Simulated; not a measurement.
# LaC2 (CaC2 type): other levels of theory at one geometry

An exercise on one series of results from a longer session: the logs are not shown, and one member is left open.

Method: DFT at several levels, plane waves, PAW.

2 further runs of the same task are left out: 2 that didn't finish.

**The starting structure**

The structure is tetragonal, space group I4/mmm (No. 139). The conventional cell has a = 3.953 Å, b = 3.953 Å, c = 6.571 Å, α = 90.00°, β = 90.00°, γ = 90.00°. La (site symmetry 4/mmm) is surrounded by 10 C at 2.64 to 2.87 Å. Around C (site symmetry 4mm) lie 1 C at 1.30 Å.

Coordinates:

```cif
data_structure
_symmetry_space_group_name_H-M 'P 1'
_symmetry_Int_Tables_number 1
_cell_length_a 4.3137
_cell_length_b 4.3137
_cell_length_c 4.3137
_cell_angle_alpha 125.461
_cell_angle_beta 125.461
_cell_angle_gamma 80.776
_cell_volume 51.34
loop_
_atom_site_label
_atom_site_type_symbol
_atom_site_fract_x
_atom_site_fract_y
_atom_site_fract_z
_atom_site_occupancy
La1 La 0.00000 0.00000 0.00000 1
C1 C 0.40145 0.40145 0.00000 1
C2 C 0.59855 0.59855 0.00000 1
```

An earlier run at PBE left this cell at 17.112 Å³/atom and 0.00 GPa (12×12×12 mesh), a metal on this mesh.

Levels to run: PBE+SOC; r²SCAN; PBEsol; LDA. Hardware: 2 threads of Intel Xeon Platinum 8175M at 2.50GHz (Skylake/Cascade Lake), shared host.

The first run:

input.yaml

```yaml
crystal:
  lattice:
    - [-1.9764136353, 1.9764136353, 3.2856168894]
    - [1.9764136353, -1.9764136353, 3.2856168894]
    - [1.9764136353, 1.9764136353, -3.2856168894]
  atoms:
    - { symbol: La, position: [0.0, 0.0, 0.0] }
    - { symbol: C, position: [0.4014501725, 0.4014501725, 0.0] }
    - { symbol: C, position: [0.5985498275, 0.5985498275, 0.0] }
basis:
  ecutwfc: 420
  ecutrho_ratio: 4
kpoints:
  mp_grid: { grid: [12, 12, 12] }
hamiltonian:
  xc: pbe
scf:
  occupations: { method: gaussian, width: 0.05 }
output:
  forces: true
  stress: true
  eigenvalues: true
  populations: true
  hubbard: { sites: [{ species: La, l: f }] }
  dos: { projected: true, de: 0.02 }
  write_density: true
  write_potential: true
  elf: true
  volumetric_format: npy
magnetization:
  noncollinear: true
  spin_orbit: true
```

Started as:

```sh
> dft run input.yaml --threads 2 --pin off --max-ram 3072MiB --backend cpu --events-out ev --progress --plain --runs-dir out
```

Steps of the session up to this table: PBE+SOC; r²SCAN; PBEsol; LDA.

One of the session's tables, all rows but one given; the rest of the session is left out.

```
  level  pressure (GPa)
    PBE             0.0
    LDA            -6.0
 PBEsol            -3.3
PBE+SOC             0.0
 r²SCAN               ?
```

Estimate the missing values for r²SCAN.

The run gave: pressure (GPa): -0.4. In the column «pressure (GPa)» it lies between PBEsol (-3.3) and PBE (0.0).

The pressure runs from -6.0 GPa (LDA) to 0.0 GPa (PBE); a negative pressure means that level wants a smaller cell, a positive one a larger cell. Total energies of different levels have different zeros and can't be compared.
